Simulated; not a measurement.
Input

```yaml
crystal:
  lattice:
    - [0.0, 4.9392732319, 4.9392732319]
    - [4.9392732319, 0.0, 4.9392732319]
    - [4.9392732319, 4.9392732319, 0.0]
  atoms:
    - { symbol: K, position: [0.125, 0.125, 0.125] }
    - { symbol: K, position: [0.875, 0.875, 0.875] }
hamiltonian:
  xc: blyp
  pseudopotentials:
    kind: paw
    paw:
      K: "pseudopotentials/K.paw"
basis:
  ecutwfc: 420
  fft_grid_basis: typed
kpoints:
  mp_grid: { grid: [6, 6, 6], shift: [0, 0, 0] }
magnetization:
  spin_polarized: false
scf:
  occupations: { method: fermi_dirac, width: 0.1 }
  lower_state_search: "off"
output:
  stress: true
```

and its output:

```
Engine: dft, aarch64-unknown-linux-gnu
Pseudopotentials: kind: paw
Pseudopotential: K, paw, valence charge 9, recommended cutoff 420 eV (normal) 
Functional definition: BLYP
  parameter beta = 0.0042
  parameter a = 0.04918
  parameter b = 0.132
  parameter c = 0.2533
  parameter d = 0.349
  exchange = b88_x(beta = beta)
  correlation = lyp_c(a = a, b = b, c = c, d = d)
Crystal: 2 atoms, lattice volume = 241.001 Å³
Basis set: ecut = 420 eV, 4693 PW (Γ), exchange–correlation on 96×96×96 points (8 copies of the dense FFT grid, shifted against one another)
Bands: 13, of which v1, the nominal top of the filled ones, is band 9 counted from 1 (8 counted from 0)
Symmetry: 48 space group operations
Space group: Fd-3m (ITA 227), of the structure as read, at distance tolerance 6.2e-5 Å
k-points: 16 of 216
Non-local potential: K, projectors of the file, l = 0: 3, l = 1: 2, l = 2: 2
PAW form: soft (Blöchl's): semilocal exchange-correlation on the pseudo side does not see the compensation charge
PAW frozen core: K, regenerated for the run's functional, and the local potential with it (the file was generated under x = pbe(κ = 0.804, μ = 0.2195149727645171), c = pbe(β = 0.06672455060314922))
PAW one-centre angular grid: K, 110 points (default); XC on 64 Gauss nodes
Initial density: superposition of atomic densities (neutral atoms: chi_scale 0, normalization atom), corrected by the library's trained network
Initial wavefunctions: pseudopotential atomic-orbital guess
Functional: x = b88, c = lyp
SCF iter   1: F=—  HF=-3086.639176 eV  |F-HF|=—  |Δ(HF+E_count)|=         —  Δρ=1.97e-3  dr2=4.81e-3  ethr=1.77e-3  ⟨swp⟩=5.9  Hψ=1346  notcnv=0
SCF iter   2: F=—  HF=-3086.641201 eV  |F-HF|=—  |Δ(HF+E_count)|=   2.03e-3  Δρ=1.13e-3  dr2=2.15e-3  ethr=2.67e-5  ⟨swp⟩=2.0  Hψ=355  notcnv=0
SCF iter   3: F=—  HF=-3086.642961 eV  |F-HF|=—  |Δ(HF+E_count)|=   1.76e-3  Δρ=1.70e-4  dr2=2.97e-4  ethr=1.20e-5  ⟨swp⟩=2.0  Hψ=236  notcnv=0
SCF iter   4: F=—  HF=-3086.643125 eV  |F-HF|=—  |Δ(HF+E_count)|=   1.64e-4  Δρ=7.87e-5  dr2=4.79e-5  ethr=1.65e-6  ⟨swp⟩=2.0  Hψ=236  notcnv=0
SCF iter   5: F=—  HF=-3086.643093 eV  |F-HF|=—  |Δ(HF+E_count)|=   3.14e-5  Δρ=2.77e-5  dr2=3.64e-6  ethr=2.66e-7  ⟨swp⟩=2.0  Hψ=236  notcnv=0
SCF iter   6: F=—  HF=-3086.643132 eV  |F-HF|=—  |Δ(HF+E_count)|=   3.83e-5  Δρ=9.27e-6  dr2=4.96e-7  ethr=2.02e-8  ⟨swp⟩=3.0  Hψ=279  notcnv=0
SCF iter   7: F=-3086.643137 eV  HF=-3086.643137 eV  |F-HF|=2.96e-7  |Δ(HF+E_count)|=   4.87e-6  Δρ=2.55e-6  dr2=3.05e-8  ethr=5.56e-10  ⟨swp⟩=5.6  Hψ=682  notcnv=0
SCF 1 converged in 7 iterations: F = -3086.643137 eV  dr2 = 3.05e-8
SCF converged after 7 iterations
Free energy (F): -3086.643137 eV
Harris-Foulkes:  -3086.643137 eV  (|F-HF|=2.96e-7)
Internal energy: -3086.598861 eV  (E = F + TS)
E sigma→0 (E₀):  -3086.620999 eV
Entropy (-TS):   -0.044276 eV (-22.138 meV/atom)
Fermi energy:    0.614183 eV
--- Per-component energies (eV) ---
  E_band       = -313.769159
  E_kinetic    = 503.160040
  E_local      = -1813.157443  (includes V_loc(G=0)·N_el)
  E_nonlocal   = 27.821036
  E_hartree    = 673.917970
  E_xc         = -263.884701
  E_vxc        = -320.604391  (∫ρ·V_xc dr)
  E_paw        = -1578.466930  (= ΣΔE_a)
  E_vpaw       = -58.826562  (= ΣTr[D̂ρ^β])
  E_aug_tail   = -0.000006  (compensation charges beyond the density's cutoff)
  E_ewald      = -636.025409
  E_core_change = 0.036582  (= ΣΔE_core)
  E_smearing   = -0.044276  (= −TS)
  E_closure    = -0.000000  (closes the sum)
  Σ components = -3086.643137   (vs F -3086.643137, Δ=0.00e0)
--- Stress (GPa, compression-positive) ---
        0.119894       0.000000       0.000000
        0.000000       0.119894      -0.000000
        0.000000       0.000000       0.119894
  P = ⅓ Tr σ = 0.1199 GPa (1.199 kbar)
```

Run time: the BLYP equation of state behind this (2 atoms in its input) took 1.4 s of wall time on 2 threads (processor not recorded). The program was a development build.
